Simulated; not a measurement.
**Relaxation path: InSb (wurtzite type)**

DFT, PBE, PAW with the program's default frozen-core files, scalar-relativistic; a Γ-centred 8×8×5 k mesh, Fermi–Dirac smearing of 0.05 eV, no spin polarisation. The run relaxes cell and atoms at a target pressure of 0 GPa.

Command: `dft run input.yaml --threads 1 --pin off --max-ram 3072MiB --backend cpu --events-out ev --progress --plain --runs-dir out` It took 34 s on 1 thread of Intel(R) Xeon(R) 6975P-C (Granite Rapids), on a shared host, peak memory 0.48 GiB.

```yaml
crystal:
  lattice:
    - [4.3969784454, 0.0, 0.0]
    - [-2.1984892227, 3.8078950336, 0.0]
    - [0.0, 0.0, 7.1670748659]
  atoms:
    - { symbol: In, position: [0.3333333333, 0.6666666667, 0.0] }
    - { symbol: In, position: [0.6666666667, 0.3333333333, 0.5] }
    - { symbol: Sb, position: [0.3333333333, 0.6666666667, 0.376] }
    - { symbol: Sb, position: [0.6666666667, 0.3333333333, 0.876] }
kpoints:
  mp_grid: { grid: [8, 8, 5] }
scf:
  occupations: { method: fermi_dirac, width: 0.05 }
hamiltonian:
  xc: pbe
  pseudopotentials: { kind: paw }
output:
  forces: true
  stress: true
relax:
  f_tol: 0.005
  max_steps: 40
  cell: {}
```

Each step lists its free energy a cell above the last geometry, the pressure, the cell vectors (Å), and Cartesian positions (Å) with forces (eV/Å).

The first step:

```
step 1  dF = 774.45 meV  P = 11.55 GPa
  cell 4.3970 0.0000 0.0000  -2.1985 3.8079 0.0000  0.0000 0.0000 7.1671
  In 0.0000 2.5386 0.0000   0.0000 0.0000 0.0293
  In 2.1985 1.2693 3.5835   0.0000 0.0000 0.0293
  Sb 0.0000 2.5386 2.6948   0.0000 0.0000 -0.0293
  Sb 2.1985 1.2693 6.2784   0.0000 0.0000 -0.0293
```

Spin–orbit coupling is left out, which matters for the heavy atoms.

Task: Where does the relaxation end, and by which steps?

Result: After 5 geometries, with conventional a, b, c = 4.680, 4.680, 7.698 Å, at 36.504 Å³/atom (+21.68 % against the start) in space group P6_3mc, with a shortest distance of 2.870 Å. The further steps:
```
step 2  dF = 66.35 meV  P = 2.64 GPa
  cell 4.5933 0.0000 0.0000  -2.2966 3.9779 0.0000  0.0000 0.0000 7.5165
  In 0.0000 2.6519 0.0038   0.0000 0.0000 0.0035
  In 2.2966 1.3260 3.7621   0.0000 0.0000 0.0035
  Sb 0.0000 2.6519 2.8224   0.0000 0.0000 -0.0035
  Sb 2.2966 1.3260 6.5806   0.0000 0.0000 -0.0035
step 3  dF = 4.92 meV  P = 0.69 GPa
  cell 4.6511 0.0000 0.0000  -2.3255 4.0279 0.0000  0.0000 0.0000 7.6578
  In 0.0000 2.6853 0.0092   0.0000 0.0000 -0.0197
  In 2.3255 1.3426 3.8381   0.0000 0.0000 -0.0197
  Sb 0.0000 2.6853 2.8701   0.0000 0.0000 0.0197
  Sb 2.3255 1.3426 6.6990   0.0000 0.0000 0.0197
step 4  dF = 0.06 meV  P = 0.06 GPa
  cell 4.6804 0.0000 0.0000  -2.3402 4.0534 0.0000  0.0000 0.0000 7.6851
  In 0.0000 2.7022 0.0051   0.0000 0.0000 0.0072
  In 2.3402 1.3511 3.8477   0.0000 0.0000 0.0072
  Sb 0.0000 2.7022 2.8845   0.0000 0.0000 -0.0072
  Sb 2.3402 1.3511 6.7271   0.0000 0.0000 -0.0072
step 5  dF = 0.00 meV  P = 0.00 GPa
  cell 4.6801 0.0000 0.0000  -2.3401 4.0531 0.0000  0.0000 0.0000 7.6975
  In 0.0000 2.7021 0.0067   0.0000 0.0000 -0.0001
  In 2.3401 1.3510 3.8555   0.0000 0.0000 -0.0001
  Sb 0.0000 2.7021 2.8875   0.0000 0.0000 0.0001
  Sb 2.3401 1.3510 6.7363   0.0000 0.0000 0.0001
step 6  dF = -4.77 meV  P = 0.01 GPa  (same geometry on a basis chosen anew; earlier energies don't compare to the last digit)
  cell 4.6801 0.0000 0.0000  -2.3401 4.0531 0.0000  0.0000 0.0000 7.6975
  In 0.0000 2.7021 0.0067   0.0000 0.0000 -0.0004
  In 2.3401 1.3510 3.8555   0.0000 0.0000 -0.0004
  Sb 0.0000 2.7021 2.8875   0.0000 0.0000 0.0004
  Sb 2.3401 1.3510 6.7363   0.0000 0.0000 0.0004
```
